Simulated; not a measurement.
Ge started on an Al site next to H started in the widest void in wurtzite AlN, 97 atoms, charge +1

All numbers come from an electronic-structure code (PAW, plane waves, no spin–orbit coupling) at the single k point (¼, ¼, ¼) without its symmetry partners. The atoms were relaxed with PBEsol in a fixed cell; other functionals are single points on those atoms unless said otherwise. The valence top and gap of the host come from its small cell on a dense mesh, with the band extrema sought between the mesh points, lined up by the mean potential, PBEsol gap 4.09 eV, HSE06 gap 5.54 eV. The charge correction uses an assumed dielectric constant of 8.5.

Cell: a = 9.341 Å, b = 10.787 Å, c = 9.967 Å, α = 90.00°, β = 90.00°, γ = 90.00°.

Nearest atoms after relaxation, from the placed atom (for vacancies from the middle of the vacant sites): N at 1.87 Å, N at 1.88 Å, N at 1.88 Å, N at 1.88 Å, H at 2.54 Å, Al at 3.08 Å, Al at 3.09 Å, Al at 3.09 Å.

Chemical potentials μ are those of reference phases of the elements at zero temperature by the same functional (the usual solids, diamond for C, grey Sn, and the molecules H2, N2, O2, F2, Cl2, Br2 and S8).

```
functional  E(defect) − E(host) − Σ nμ + q·E_VBM (eV)  monopole (eV)  alignment (eV)  formation energy at E_F = VBM (eV)  moment (μB)             wall time, shared host
    PBEsol                                       3.06           0.24            0.08                                3.38          1.0  11 s on NVIDIA GB300 (relaxation)
     HSE06                                       2.86           0.24            0.09                                3.19          1.0               50 s on NVIDIA GB300
```

HSE06 one-electron levels near the gap (the ten most localised at most), from the host's valence top, not corrected for the charge's images:

```
level (eV)  spin  filling  atoms sharing it  element of the atom with most weight
     -0.28    up     1.00              54.1                                spread
     -0.27  down     1.00              55.0                                spread
     -0.19    up     1.00              49.7                                spread
     -0.18  down     1.00              51.8                                spread
      0.53    up     1.00               7.5                                     H
      3.18  down     0.00               4.4                                     H
```

All elements are taken at their own reference at once; growth conditions shift these energies, within the limits that competing phases set.

One k point and a cell of this size can leave errors of several tenths of an eV in such numbers.
